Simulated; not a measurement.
Input

```yaml
crystal:
  lattice:
    - [3.6918802042, 0.0, 0.0]
    - [-1.8459401021, 3.1972620445, 0.0]
    - [0.0, 0.0, 5.9121426955]
  atoms:
    - { symbol: Tb, position: [0.3333333333, 0.6666666667, 0.25], spin: 5.935 }
    - { symbol: Tb, position: [0.6666666667, 0.3333333333, 0.75], spin: 5.935 }
hamiltonian:
  xc: pbe
  pseudopotentials:
    kind: paw
    paw:
      Tb: "pseudopotentials/Tb.paw"
basis:
  ecutwfc: 420
  fft_grid_basis: typed
kpoints:
  mp_grid: { grid: [13, 13, 7], shift: [0, 0, 0] }
magnetization:
  spin_polarized: true
scf:
  occupations: { method: fermi_dirac, width: 0.05 }
output:
  stress: true
```

and its output:

```
Warning: where this run starts from atoms, the 4f shell of Tb (site 0, from 0) starts with a moment of 5.55 μB, by Hund's first rule and in the place of the 5.94 μB that the deck gives it, the electrons of either spin spread evenly over its orbitals. The first iterations hold it so, then one of them chooses the order of the orbitals in the run's own bands; that SCF has its whole band count from the start. From atoms the spins of two such shells start parallel, and a state with them opposed can lie lower; the other sense is tried behind the close alone, where the run goes by scf.lower_state_search: standard or full and nothing bars that. To start from spheres of the given moment, with no order chosen, type scf.initial_density.shell_occupations: []
Warning: where this run starts from atoms, the 4f shell of Tb (site 1, from 0) starts with a moment of 5.55 μB, by Hund's first rule and in the place of the 5.94 μB that the deck gives it, the electrons of either spin spread evenly over its orbitals. The first iterations hold it so, then one of them chooses the order of the orbitals in the run's own bands; that SCF has its whole band count from the start. From atoms the spins of two such shells start parallel, and a state with them opposed can lie lower; the other sense is tried behind the close alone, where the run goes by scf.lower_state_search: standard or full and nothing bars that. To start from spheres of the given moment, with no order chosen, type scf.initial_density.shell_occupations: []
Engine: dft, aarch64-unknown-linux-gnu
Pseudopotentials: kind: paw
Pseudopotential: Tb, paw, valence charge 19, recommended cutoff 420 eV (normal) 
Functional definition: PBE
  parameter kappa = 0.804
  parameter beta = 0.06672455060314922
  exchange = pbe_x(kappa = kappa, mu = beta*pi^2/3)
  correlation = pbe_c(beta = beta)
Crystal: 2 atoms, lattice volume = 69.786 Å³
Basis set: ecut = 420 eV, 1387 PW (Γ)
Bands: 30, of which v1, the nominal top of the filled ones, is band 19 counted from 1 (18 counted from 0)
Symmetry: 24 space group operations
Space group: P63/mmc (ITA 194), of the structure as read, at distance tolerance 4.1e-5 Å
Magnetic group: BNS 194.263 (UNI 1493), of the structure as read, at distance tolerance 4.1e-5 Å
k-points: 84 of 1183
Non-local potential: Tb, projectors of the file, l = 0: 3, l = 1: 2, l = 2: 2, l = 3: 3
PAW form: soft (Blöchl's): semilocal exchange-correlation on the pseudo side does not see the compensation charge
PAW one-centre angular grid: Tb, 590 points (default); XC on 64 Gauss nodes
Initial density: superposition of atomic densities (chi_scale 0.1, normalization cell)
Initial wavefunctions: pseudopotential atomic-orbital guess
Functional: x = pbe(κ = 0.804, μ = 0.2195149727645171), c = pbe(β = 0.06672455060314922)
SCF iter   1: F=—  HF=-19889.269685 eV  |F-HF|=—  |Δ(HF+E_count)|=         —  Δρ=2.90e-2 (↑5.98e-3 ↓2.90e-2)  dr2=4.65e-1  dr2_m=1.67e-1  M=11.501 μB ∫|m|=11.503 μB  β_m=0.30  ethr=3.10e-3  ⟨swp⟩=5.2  Hψ=18679  notcnv=0  defer=25
spin=Collinear: Kerker preconditioning applied to the charge; magnetization (m = ρ↑ − ρ↓) channel mixes plain (no charge-response kernel on spin).
SCF iter   2: F=—  HF=-19888.605660 eV  |F-HF|=—  |Δ(HF+E_count)|=   6.64e-1  Δρ=2.26e-2 (↑6.29e-3 ↓2.26e-2)  dr2=2.62e-1  dr2_m=1.20e-1  M=11.563 μB ∫|m|=11.565 μB  β_m=0.53  ethr=1.22e-3  ⟨swp⟩=3.0  Hψ=9419  notcnv=0  defer=4
SCF iter   3: F=—  HF=-19888.337653 eV  |F-HF|=—  |Δ(HF+E_count)|=   2.68e-1  Δρ=1.35e-2 (↑3.87e-3 ↓1.35e-2)  dr2=1.97e-1  dr2_m=1.75e-2  M=11.833 μB ∫|m|=11.834 μB  β_m=0.51  ethr=6.90e-4  ⟨swp⟩=3.4  Hψ=10513  notcnv=0  defer=4
SCF iter   4: F=—  HF=-19887.267480 eV  |F-HF|=—  |Δ(HF+E_count)|=    1.07e0  Δρ=3.20e-3 (↑2.16e-3 ↓3.20e-3)  dr2=1.47e-2  dr2_m=2.58e-3  M=11.983 μB ∫|m|=11.983 μB  β_m=0.75  ethr=5.18e-4  ⟨swp⟩=3.0  Hψ=11341  notcnv=0  defer=4
SCF iter   5: F=—  HF=-19887.121272 eV  |F-HF|=—  |Δ(HF+E_count)|=   1.46e-1  Δρ=1.67e-3 (↑1.08e-3 ↓1.67e-3)  dr2=2.64e-3  dr2_m=8.12e-4  M=12.128 μB ∫|m|=12.128 μB  β_m=0.88  ethr=3.88e-5  ⟨swp⟩=2.2  Hψ=11261  notcnv=0  defer=14
...
SCF iter  12: F=—  HF=-19887.360092 eV  |F-HF|=—  |Δ(HF+E_count)|=   1.22e-4  Δρ=2.44e-4 (↑5.69e-5 ↓2.44e-4)  dr2=3.88e-5  dr2_m=8.66e-6  M=12.141 μB ∫|m|=12.142 μB  β_m=0.95  ethr=1.26e-7  ⟨swp⟩=2.0  Hψ=8112  notcnv=0  defer=26
SCF iter  13: F=—  HF=-19887.360156 eV  |F-HF|=—  |Δ(HF+E_count)|=   6.40e-5  Δρ=7.03e-5 (↑3.22e-5 ↓7.03e-5)  dr2=3.10e-6  dr2_m=1.04e-6  M=12.151 μB ∫|m|=12.151 μB  β_m=0.98  ethr=1.02e-7  ⟨swp⟩=2.0  Hψ=8669  notcnv=0  defer=25
SCF iter  14: F=—  HF=-19887.928730 eV  |F-HF|=—  |Δ(HF+E_count)|=         —  Δρ=1.21e-2 (↑5.33e-4 ↓1.21e-2)  dr2=1.31e-2  dr2_m=2.34e-2  M=12.222 μB ∫|m|=12.222 μB  β_m=1.00  ethr=8.15e-9  ⟨swp⟩=2.5  Hψ=8886  notcnv=0  defer=24
Mixer restart at iter 14: flushing history
SCF iter  15: F=—  HF=-19887.299257 eV  |F-HF|=—  |Δ(HF+E_count)|=   6.29e-1  Δρ=1.29e-3 (↑6.98e-4 ↓1.29e-3)  dr2=6.26e-4  dr2_m=2.06e-4  M=12.274 μB ∫|m|=12.274 μB  β_m=0.98  ethr=1.32e-4  ⟨swp⟩=3.0  Hψ=9619  notcnv=0  defer=27
SCF iter  16: F=—  HF=-19887.300844 eV  |F-HF|=—  |Δ(HF+E_count)|=   1.59e-3  Δρ=6.65e-4 (↑6.65e-4 ↓6.34e-4)  dr2=5.09e-4  dr2_m=8.35e-5  M=12.314 μB ∫|m|=12.314 μB  β_m=0.93  ethr=1.65e-6  ⟨swp⟩=2.1  Hψ=10153  notcnv=0  defer=27
SCF iter  17: F=—  HF=-19887.301204 eV  |F-HF|=—  |Δ(HF+E_count)|=         —  Δρ=5.53e-4 (↑4.95e-4 ↓5.53e-4)  dr2=4.09e-4  dr2_m=4.54e-5  M=12.330 μB ∫|m|=12.330 μB  ethr=1.34e-6  ⟨swp⟩=2.2  Hψ=10197  notcnv=0  defer=24
Mixer restart at iter 17: flushing history
SCF iter  18: F=—  HF=-19887.360164 eV  |F-HF|=—  |Δ(HF+E_count)|=         —  Δρ=1.57e-5 (↑1.36e-5 ↓1.57e-5)  dr2=1.16e-7  dr2_m=1.03e-7  M=12.156 μB ∫|m|=12.156 μB  β_m=0.93  ethr=8.15e-9  ⟨swp⟩=7.8  Hψ=19196  notcnv=0  defer=23
SCF iter  19: F=—  HF=-19887.360164 eV  |F-HF|=—  |Δ(HF+E_count)|=   5.02e-7  Δρ=1.27e-5 (↑9.62e-6 ↓1.27e-5)  dr2=9.70e-8  dr2_m=5.75e-8  M=12.156 μB ∫|m|=12.157 μB  β_m=0.97  ethr=3.06e-10  ⟨swp⟩=2.0  Hψ=9322  notcnv=0  defer=23
SCF iter  20: F=—  HF=-19887.360165 eV  |F-HF|=—  |Δ(HF+E_count)|=   4.39e-7  Δρ=9.71e-6 (↑8.37e-6 ↓9.71e-6)  dr2=2.21e-8  dr2_m=3.90e-8  M=12.158 μB ∫|m|=12.158 μB  β_m=0.90  ethr=2.55e-10  ⟨swp⟩=3.1  Hψ=20383  notcnv=0
SCF iter  21: F=—  HF=-19887.360165 eV  |F-HF|=—  |Δ(HF+E_count)|=   1.23e-7  Δρ=4.63e-6 (↑2.98e-6 ↓4.63e-6)  dr2=1.37e-8  dr2_m=6.26e-9  M=12.158 μB ∫|m|=12.158 μB  β_m=0.88  ethr=5.82e-11  ⟨swp⟩=4.8  Hψ=16191  notcnv=0
SCF iter  22: F=—  HF=-19887.360165 eV  |F-HF|=—  |Δ(HF+E_count)|=   3.75e-8  Δρ=2.11e-6 (↑1.66e-6 ↓2.11e-6)  dr2=1.42e-9  dr2_m=1.91e-9  M=12.159 μB ∫|m|=12.159 μB  β_m=0.94  ethr=3.62e-11  ⟨swp⟩=2.2  Hψ=8775  notcnv=0  defer=22
SCF iter  23: F=-19887.360165 eV  HF=-19887.360165 eV  |F-HF|=7.29e-8  |Δ(HF+E_count)|=   2.57e-8  Δρ=1.19e-5 (↑1.78e-6 ↓1.19e-5)  dr2=7.39e-8  dr2_m=2.39e-8  M=12.159 μB ∫|m|=12.159 μB  ethr=3.73e-12  ⟨swp⟩=1.6  Hψ=16902  notcnv=0
SCF 1 converged in 23 iterations: F = -19887.360165 eV  dr2 = 7.39e-8
SCF converged after 23 iterations
Magnetization: 12.1592 μB (25.0796 up, 12.9204 down)
Absolute magnetization: 12.1593 μB (∫|ρ↑−ρ↓|, with the PAW one-centre terms)
Spin contamination: 0.0916 ħ² per cell (⟨S²⟩ above its minimum at these occupations)
Per-site moments (μB) at R_I (Å): [(5.95580780049765, 1.5033168638332959), (5.955807800497652, 1.5033168638332959)]
Free energy (F): -19887.360165 eV
Harris-Foulkes:  -19887.360165 eV  (|F-HF|=7.29e-8)
Internal energy: -19887.247921 eV  (E = F + TS)
E sigma→0 (E₀):  -19887.304043 eV
Entropy (-TS):   -0.112244 eV (-56.122 meV/atom)
Fermi energy:    11.177058 eV
--- Per-component energies (eV) ---
  E_band       = -79.147059
  E_kinetic    = 699.461398
  E_local      = -5898.903939  (includes V_loc(G=0)·N_el)
  E_nonlocal   = 1337.340874
  E_hartree    = 2380.181349
  E_xc         = -375.308626
  E_vxc        = -405.774403  (∫ρ·V_xc dr)
  E_paw        = -13435.840130  (= ΣΔE_a)
  E_vpaw       = -571.659782  (= ΣTr[D̂ρ^β])
  E_aug_tail   = -0.000010  (compensation charges beyond the density's cutoff)
  E_ewald      = -4594.178837
  E_smearing   = -0.112244  (= −TS)
  E_closure    = 0.000000  (closes the sum)
  Σ components = -19887.360165   (vs F -19887.360165, Δ=0.00e0)
--- Stress (GPa, compression-positive) ---
       -1.753207       0.000000       0.000000
       -0.000000      -1.753207       0.000000
        0.000000       0.000000      -1.611381
  P = ⅓ Tr σ = -1.7059 GPa (-17.059 kbar)
```

With an open f shell the SCF can settle in more than one state.

The PBE equation of state behind this (2 atoms in its input) took 59 s of wall time on 4 threads (processor not recorded). The program was a development build.
